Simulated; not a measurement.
# SiGe: the cost of one run

Computed with an electronic-structure code (DFT PBE+D3(BJ), scalar-relativistic, plane waves, PAW, unless a step's input says otherwise).

30 further runs of the same task are left out: 30 set aside as unsound or not needed.

## 1. The starting structure

The structure is trigonal, space group P3m1 (No. 156). Conventional cell: a = 3.725 Å, b = 3.725 Å, c = 28.000 Å, α = 90.00°, β = 90.00°, γ = 120.00°. Si (site symmetry 3m) is surrounded by 3 Ge at 2.17 Å. Around Ge (site symmetry 3m) lie 3 Si at 2.17 Å.

Structure file:

```cif
data_structure
_symmetry_space_group_name_H-M 'P3m1'
_symmetry_Int_Tables_number 156
_cell_length_a 3.7250
_cell_length_b 3.7250
_cell_length_c 28.0000
_cell_angle_alpha 90.000
_cell_angle_beta 90.000
_cell_angle_gamma 120.000
_cell_volume 336.47
loop_
_atom_site_label
_atom_site_type_symbol
_atom_site_symmetry_multiplicity
_atom_site_Wyckoff_symbol
_atom_site_fract_x
_atom_site_fract_y
_atom_site_fract_z
_atom_site_occupancy
Si1 Si 1 b 0.33333 0.66667 0.50511 1
Ge1 Ge 1 c 0.66667 0.33333 0.49489 1
```

This is the geometry of the first run shown, built on a cell relaxed beforehand with the same method.

## 2. Plan of the line

Atoms count from 1 in the order of the input.

The lattice constant and the buckling of a sheet are varied, nothing relaxed.

- lattice constant a of the sheet (both vectors scaled alike): 8 values from 3.725 to 4.077 Å
- buckling: height of Si1 above Ge2: 8 values from 0.000 to 1.000 Å

Nothing else is relaxed. Points are written as (first, second).

## 3. The run at (3.725 Å, 0.286 Å)

The sheet is isolated along c: the input cuts the Coulomb interaction between periodic copies.

The input, input.yaml:

```yaml
crystal:
  lattice:
    - [3.725, 0.0, 0.0]
    - [-1.8625, 3.2259446291, 0.0]
    - [0.0, 0.0, 28.0]
  atoms:
    - { symbol: Si, position: [0.3333333333, 0.6666666667, 0.5051071429] }
    - { symbol: Ge, position: [0.6666666667, 0.3333333333, 0.4948928571] }
  periodic: [true, true, false]
basis:
  ecutwfc: 420
kpoints:
  mp_grid: { grid: [12, 12, 1] }
hamiltonian:
  xc: pbe
  dispersion: d3bj
scf:
  occupations: { method: gaussian, width: 0.1 }
output:
  forces: true
  stress: true
  eigenvalues: true
```

Command:

```
$ dft run input.yaml --threads 1 --pin off --max-ram 3072MiB --backend cpu --events-out ev --progress --plain --runs-dir out
```

**Question.** How long does this run take on 1 thread of Arm Neoverse V1, shared host, and how much memory does it need?

About 9.3 s, with a peak of 0.44 GiB.
